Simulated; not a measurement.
# ⁷⁵As NMR of the central transition in AlAs under strain

Cell: a structure deposited in the COD, relaxed with PBE at fixed cell and then changed (z compressed by 3 %, ions relaxed).

```
CELL_PARAMETERS angstrom
0.00000 2.83040 2.74549
2.83040 0.00000 2.74549
2.83040 2.83040 0.00000
ATOMIC_POSITIONS crystal
Al 0.00000 0.00000 0.00000
As 0.25000 0.25000 0.25000
```

Sites (sets of like atoms) are named by element and the number of their first atom in this list.

The numbers come from a DFT calculation (PBE, plane waves and PAW, scalar-relativistic, 420 eV cutoff, Γ-centred 13×13×13 k-points, Fermi–Dirac smearing 0.02 eV).

⁷⁵As has I = 3/2 and Q = 311.0 mb (Pyykkö 2018); at 18.8 T its Larmor frequency is ν₀ = 137.5 MHz. Only the quadrupole interaction is simulated: positions count from each site's isotropic chemical shift, and J coupling is left out, as are shift anisotropy and dipolar coupling, which fast spinning averages.

**Question.** Simulate the second-order pattern (fast magic-angle spinning, Gaussian broadening 0.4 kHz) of site As (4 Al at 2.43 Å).

**Answer.** The calculation gives C_Q = -5.80 MHz and η = 0.00, so ν_Q = 2.90 MHz and the centre of gravity lies at -44.4 ppm (-6.11 kHz).

offset (kHz), height and a bar:
```
   -15.88          0 
   -15.41          1 
   -14.94          4 #
   -14.48          4 #
   -14.01          4 #
   -13.54          5 #
   -13.07          5 #
   -12.61          5 #
   -12.14          5 #
   -11.67          5 ##
   -11.20          5 ##
   -10.74          5 ##
   -10.27          6 ##
    -9.80         26 ########
    -9.33         77 #######################
    -8.87         49 ###############
    -8.40         40 ############
    -7.93         35 ###########
    -7.46         33 ##########
    -7.00         32 ##########
    -6.53         31 #########
    -6.06         31 #########
    -5.59         32 #########
    -5.12         33 ##########
    -4.66         34 ##########
    -4.19         37 ###########
    -3.72         41 ############
    -3.25         48 ##############
    -2.79         65 ####################
    -2.32        100 ##############################
    -1.85         17 #####
    -1.38          0
```

An axis of threefold or higher order runs through As, so V_zz lies along it and η is zero.

At this changed cell the PBE pressure is 5 GPa.

The relaxation (1 step) took 7.5 s of wall time (7.5 s of CPU time) and 0.5 GiB at its peak, on 1 thread of Intel Xeon 6975P-C (Granite Rapids) (x86_64; 16 cores open to the job, memory cap 3.0 GiB, no GPU), a shared host with a load of 0.6 a core.
